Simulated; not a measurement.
N started on an O site in cubic perovskite BaZrO3, 40 atoms, charge −1

All numbers come from an electronic-structure code (PAW, plane waves, no spin–orbit coupling) at the single k point (¼, ¼, ¼) without its symmetry partners. The atoms were relaxed with PBEsol in a fixed cell; other functionals are single points on those atoms unless said otherwise. The valence top and gap of the host come from its small cell on a dense mesh, with the band extrema sought between the mesh points, lined up by the mean potential, PBEsol gap 3.17 eV, HSE06 gap 4.74 eV. The charge correction uses an assumed dielectric constant of 40.

Cell: a = 8.362 Å, b = 8.362 Å, c = 8.362 Å, α = 90.00°, β = 90.00°, γ = 90.00°.

Nearest atoms after relaxation, from the placed atom (for vacancies from the middle of the vacant sites): Zr at 2.05 Å, Zr at 2.05 Å, Ba at 2.80 Å, Ba at 2.86 Å, Ba at 2.98 Å, O at 3.00 Å, O at 3.00 Å, O at 3.00 Å.

Chemical potentials μ are those of reference phases of the elements at zero temperature by the same functional (the usual solids, diamond for C, grey Sn, and the molecules H2, N2, O2, F2, Cl2, Br2 and S8).

```tsv
functional	E(defect) − E(host) − Σ nμ + q·E_VBM (eV)	monopole (eV)	alignment (eV)	formation energy at E_F = VBM (eV)	moment (μB)	wall time, shared host
PBEsol	6.29	0.06	-0.04	6.31	0 (no spin)	50 s on 8 threads of Neoverse-V2 (relaxation)
HSE06	7.56	0.06	-0.04	7.58	0 (no spin)	120 s on 8 threads of Neoverse-V2
```

**Question.** How does the monopole term follow by hand for this cubic cell?

**Answer.** q²·α·e²/(4πε₀)/(2εL) with the Madelung constant α = 2.837 and e²/4πε₀ = 14.40 eV·Å: 1 × 2.837 × 14.40 / (2 × 40 × 8.362) = 0.06 eV.

HSE06 one-electron levels near the gap (the ten most localised at most), from the host's valence top, not corrected for the charge's images:

| level (eV) | spin | filling | atoms sharing it | element of the atom with most weight |
| --- | --- | --- | --- | --- |
| 0.57 | both | 2.00 | 2.8 | N |
| 0.85 | both | 2.00 | 2.5 | N |
| 0.91 | both | 2.00 | 2.5 | N |

All elements are taken at their own reference at once; growth conditions shift these energies, within the limits that competing phases set.

The ideal cubic host may itself distort, and that gain is in these energies.

One k point and a cell of this size can leave errors of several tenths of an eV in such numbers.
